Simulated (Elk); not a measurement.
**Eigenvalues along a path: a virtual crystal with nuclear charges 82.47, 51.53**

```
cell (Å)
  0.0000 3.0854 3.0854
  3.0854 0.0000 3.0854
  3.0854 3.0854 0.0000
atom  nuclear charge  fractional position
  1  82.47  0.0000 0.0000 0.0000
  2  51.53  0.5000 0.5000 0.5000
```

This is a prototype cell at a chosen volume, and whether it is the ground state is a separate question.

Computed with Elk 11.2.3 (with local patches); functional TB-mBJ, scalar-relativistic. Settings: a Γ-centred 9×9×9 k mesh, Fermi–Dirac smearing of 0.027 eV, R·Kmax = 7.5, lmax = 8, sphere radii Z=82.47 2.40, Z=51.53 2.40 bohr, no spin polarisation. Methods: all-electron APW+lo with Dirac cores.

This run: nuclear charges 82.47 and 51.53.

Fractional nuclear charges stand for the mean of neighbouring elements (virtual-crystal approximation).

Spin–orbit coupling is left out of the bands (the Dirac cores keep it), which matters for the heavy atoms. Elk's basis wasn't converged run by run; on seven test crystals its gaps without spin–orbit coupling lay within 0.04 eV of a second all-electron code.

Path points, in fractions of the reciprocal vectors: Γ (0.000, 0.000, 0.000), X (0.500, 0.000, 0.500), U (0.625, 0.250, 0.625), K (0.375, 0.375, 0.750), L (0.500, 0.500, 0.500), W (0.500, 0.250, 0.750). The distance column jumps between branches of the path. Levels in eV from the valence-band top; bands 6 to 21, counted from the lowest band of the run. The gap is 0.44 eV.

```
# k(1/Å) point b6 b7 b8 b9 b10 b11 b12 b13 b14 b15 b16 b17 b18 b19 b20 b21
0.000 Γ -20.42 -20.42 -20.39 -20.39 -20.39 -13.09 -5.20 -1.68 -1.68 -1.68 3.98 3.98 3.98 5.37 5.37 5.37
0.145 - -20.43 -20.42 -20.39 -20.39 -20.39 -13.01 -5.53 -1.81 -1.81 -1.19 2.99 4.01 4.01 4.99 5.69 5.69
0.291 - -20.44 -20.42 -20.39 -20.39 -20.39 -12.79 -6.17 -2.13 -2.13 -0.27 1.48 4.17 4.17 4.34 6.51 6.51
0.436 - -20.45 -20.42 -20.40 -20.40 -20.40 -12.42 -6.81 -2.55 -2.55 -1.08 2.05 3.76 4.49 4.49 7.65 7.65
0.582 - -20.46 -20.42 -20.40 -20.39 -20.39 -11.92 -7.33 -2.95 -2.95 -2.69 3.29 3.77 4.94 4.94 8.77 9.02
0.727 - -20.47 -20.42 -20.40 -20.39 -20.39 -11.35 -7.70 -4.13 -3.28 -3.28 2.95 5.45 5.45 5.65 9.30 9.76
0.873 - -20.48 -20.42 -20.41 -20.38 -20.38 -10.83 -7.92 -5.19 -3.49 -3.49 2.74 5.87 5.87 7.33 9.91 10.52
1.018 X -20.48 -20.42 -20.41 -20.38 -20.38 -10.60 -8.00 -5.60 -3.56 -3.56 2.68 6.04 6.04 8.10 10.33 11.32
1.138 - -20.48 -20.42 -20.41 -20.38 -20.38 -10.55 -8.18 -5.55 -3.49 -3.42 2.87 5.67 5.78 7.95 10.65 10.76
1.258 - -20.48 -20.43 -20.41 -20.38 -20.38 -10.40 -8.66 -5.40 -3.29 -3.07 3.41 4.82 5.17 7.51 9.77 9.82
1.378 U -20.47 -20.43 -20.40 -20.39 -20.38 -10.17 -9.27 -5.16 -2.96 -2.60 3.84 3.85 4.86 6.92 8.92 8.96
2.002 K -20.47 -20.43 -20.40 -20.39 -20.38 -10.17 -9.27 -5.16 -2.96 -2.60 3.84 3.85 4.86 6.92 8.92 8.96
2.137 - -20.46 -20.44 -20.40 -20.39 -20.39 -10.15 -9.65 -4.77 -2.44 -2.00 2.77 3.17 6.00 6.19 8.02 8.11
2.272 - -20.45 -20.44 -20.39 -20.39 -20.39 -10.84 -9.18 -4.30 -1.80 -1.34 1.79 2.33 5.49 7.19 7.37 7.63
2.407 - -20.45 -20.45 -20.40 -20.40 -20.39 -11.49 -8.54 -3.75 -1.11 -0.62 1.03 1.59 4.90 6.46 6.75 9.08
2.542 - -20.44 -20.43 -20.40 -20.39 -20.38 -12.06 -7.80 -3.16 -0.75 -0.07 0.85 1.15 4.46 5.85 6.25 8.81
2.677 - -20.44 -20.43 -20.40 -20.39 -20.39 -12.50 -7.00 -2.59 -1.00 -0.29 1.53 1.64 4.17 5.40 5.86 7.49
2.812 - -20.43 -20.42 -20.40 -20.39 -20.39 -12.83 -6.18 -2.11 -1.35 -0.88 2.53 2.58 4.04 5.18 5.59 6.36
2.947 - -20.42 -20.42 -20.39 -20.39 -20.39 -13.02 -5.50 -1.79 -1.59 -1.43 3.51 3.52 4.00 5.24 5.43 5.64
3.082 Γ -20.42 -20.42 -20.39 -20.39 -20.39 -13.09 -5.20 -1.68 -1.68 -1.68 3.98 3.98 3.98 5.37 5.37 5.37
3.229 - -20.42 -20.42 -20.39 -20.39 -20.39 -13.01 -5.56 -1.66 -1.66 -1.46 3.61 3.61 3.61 5.29 5.52 5.52
3.376 - -20.43 -20.43 -20.40 -20.39 -20.39 -12.78 -6.38 -1.59 -1.59 -1.04 2.82 2.82 2.86 5.34 5.94 5.94
3.523 - -20.43 -20.43 -20.40 -20.39 -20.39 -12.39 -7.39 -1.46 -1.46 -0.66 1.99 1.99 2.10 5.81 6.60 6.60
3.670 - -20.44 -20.44 -20.40 -20.39 -20.39 -11.86 -8.44 -1.28 -1.28 -0.37 1.25 1.25 1.43 6.68 7.48 7.48
3.817 - -20.44 -20.44 -20.40 -20.39 -20.39 -11.20 -9.43 -1.06 -1.06 -0.13 0.68 0.68 0.93 7.89 8.53 8.53
3.964 L -20.45 -20.45 -20.40 -20.39 -20.39 -10.55 -10.19 -0.94 -0.94 0.00 0.44 0.44 0.70 9.12 9.33 9.33
4.084 - -20.44 -20.44 -20.40 -20.39 -20.39 -10.51 -10.16 -1.59 -1.40 -0.49 0.55 1.36 1.50 8.28 8.85 9.50
4.204 - -20.45 -20.44 -20.40 -20.39 -20.39 -10.40 -10.05 -2.55 -2.40 -0.52 0.67 2.60 2.87 7.41 7.94 9.68
4.324 - -20.45 -20.44 -20.39 -20.39 -20.38 -10.25 -9.89 -3.43 -3.33 -0.46 0.83 3.91 4.23 6.71 7.14 10.01
4.444 - -20.46 -20.43 -20.39 -20.39 -20.38 -10.07 -9.71 -4.14 -4.09 -0.37 1.01 5.05 5.32 6.36 6.66 10.50
4.563 - -20.46 -20.44 -20.39 -20.39 -20.38 -9.92 -9.56 -4.60 -4.59 -0.30 1.16 5.44 5.48 6.87 6.90 11.21
4.683 W -20.47 -20.44 -20.40 -20.40 -20.38 -9.87 -9.50 -4.76 -4.76 -0.28 1.22 5.41 5.41 7.22 7.22 11.56
4.811 - -20.47 -20.43 -20.40 -20.39 -20.38 -10.11 -9.17 -5.11 -4.37 -1.17 2.25 4.36 6.49 6.71 7.91 11.36
4.938 - -20.47 -20.43 -20.40 -20.38 -20.38 -10.38 -8.66 -5.38 -3.98 -2.34 3.49 3.82 6.34 7.38 8.90 11.09
5.065 - -20.48 -20.42 -20.41 -20.39 -20.38 -10.54 -8.20 -5.55 -3.68 -3.22 2.89 5.30 6.12 7.92 10.21 10.70
5.193 X -20.48 -20.42 -20.41 -20.38 -20.38 -10.60 -8.00 -5.60 -3.56 -3.56 2.68 6.04 6.04 8.10 10.33 11.32
```

Run time: the Elk run behind this (2 atoms in its input) took 93 s of wall time on one thread of Arm Neoverse N1. Launch command: `OMP_NUM_THREADS=1 elk`. The host was shared with other jobs.
